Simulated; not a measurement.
## Trial structures of Ga2Ge3O: starts and ends

The calculation used DFT PBE, scalar-relativistic, plane waves, PAW. All cells share a 420 eV cutoff and Γ-centred k meshes spaced at most about 0.3 Å⁻¹ (about 0.25 or finer for metals, 2π included). No spin polarisation in the final relaxations.

Each guess was relaxed in cell and atoms at zero pressure, within the symmetry of its start. Temperature and zero-point effects are left out. Coordination counts Ga or Ge atoms around O (for each partner element, those within 1.25 times its shortest distance or 1.15 times the sum of covalent radii, where it is the nearest in units of that sum or under 1.3; the shortest distance is added where it is long for a bond).

| guess | made from | start group | V start (Å³/atom) | end group | V end (Å³/atom) | coordination at the end | gap on mesh (eV) | E over the lowest end (meV/atom) |
| --- | --- | --- | --- | --- | --- | --- | --- | --- |
| 1 | GdB2Ru3 type | P6/mmm | 16.5 | ? | ? | ? | ? | ? |
| 2 | CeGa2Ni3 type | Cmmm | 15.8 | Cmmm | 20.8 | O 2 | 0 | 146 |
| 3 | random cell | P6/mmm | 17.8 | P6/mmm | 34.5 | O 2 | 0 | 467 |
| 4 | random cell | P4/mmm | 19.8 | P4/mmm | 20.7 | O 4 from 2.5 Å | 0 | 304 |
| 5 | Dy2CuAg3 type | P4mm | 17.2 | P4mm | 18.5 | O 2 | 0 | 0 |

Guess 1 as it starts:

```yaml
crystal:
  lattice:
    - [5.92051, 0.00000, 0.00000]
    - [-2.96026, 5.12731, 0.00000]
    - [0.00000, 0.00000, 3.25935]
  atoms:
    - { symbol: Ga, position: [0.33333, 0.66667, 0.00000] }
    - { symbol: Ga, position: [0.66667, 0.33333, 0.00000] }
    - { symbol: Ge, position: [0.50000, 0.00000, 0.50000] }
    - { symbol: Ge, position: [0.50000, 0.50000, 0.50000] }
    - { symbol: Ge, position: [0.00000, 0.50000, 0.50000] }
    - { symbol: O, position: [0.00000, 0.00000, 0.00000] }
```

Question: Fill in the missing row: what does this guess relax into, and where does it rank?

Answer: It ends in space group P6/mmm (No. 191), with a = 5.072 Å, c = 5.184 Å, 19.3 Å³/atom and no gap. It lies 0.62 eV/atom over the lowest end, above guess 3 and so the highest of the set. Counting Ga or Ge atoms around O, this end has O 6 from 2.9 Å and the lowest (guess 5) has O 2. This end and the lowest (guess 5) both hold Ge–Ge nets.

Space group P6/mmm (No. 191). a = 5.072 Å, b = 5.072 Å, c = 5.184 Å, α = 90.00°, β = 90.00°, γ = 120.00°
```csv
atom,site,symmetry,x,y,z
Ga,2c,-6m2,0.3333,0.6667,0.0000
Ge,3g,mmm,0.5000,0.0000,0.5000
O,1a,6/mmm,0.0000,0.0000,0.0000
```

Formation energies are uncorrected and refer to the elements' standard structures at the same level (O₂ as a molecule).

Question: Is the lowest end bound against the elements?

Answer: Yes: its formation energy is −0.17 eV/atom. Whether it is stable depends on the other phases of the system, which aren't compared here.

Weakly bound directions are ill-defined at this level, which has no dispersion term (P6/mmm at 34.5 Å³/atom), and this can change margins and order among such cells. Cells relaxed within their symmetry can be saddle points. A lower structure may well exist outside this small set. Some types were kept out of the candidates beforehand, so the set may lack a known form.

Time and hardware: 5 of the runs behind this (PBE cell relaxation; inputs of 6 atoms) took 2 to 8.1 min of wall time each (median 5.8 min), on one thread of Intel Xeon at 2.7 GHz. Launch command: `dft run input.yaml --threads 1 --pin off --max-ram 2560MiB --backend cpu --events-out ev --progress --plain --runs-dir out`. The hosts were shared, so the times are rough. The program was a development build.
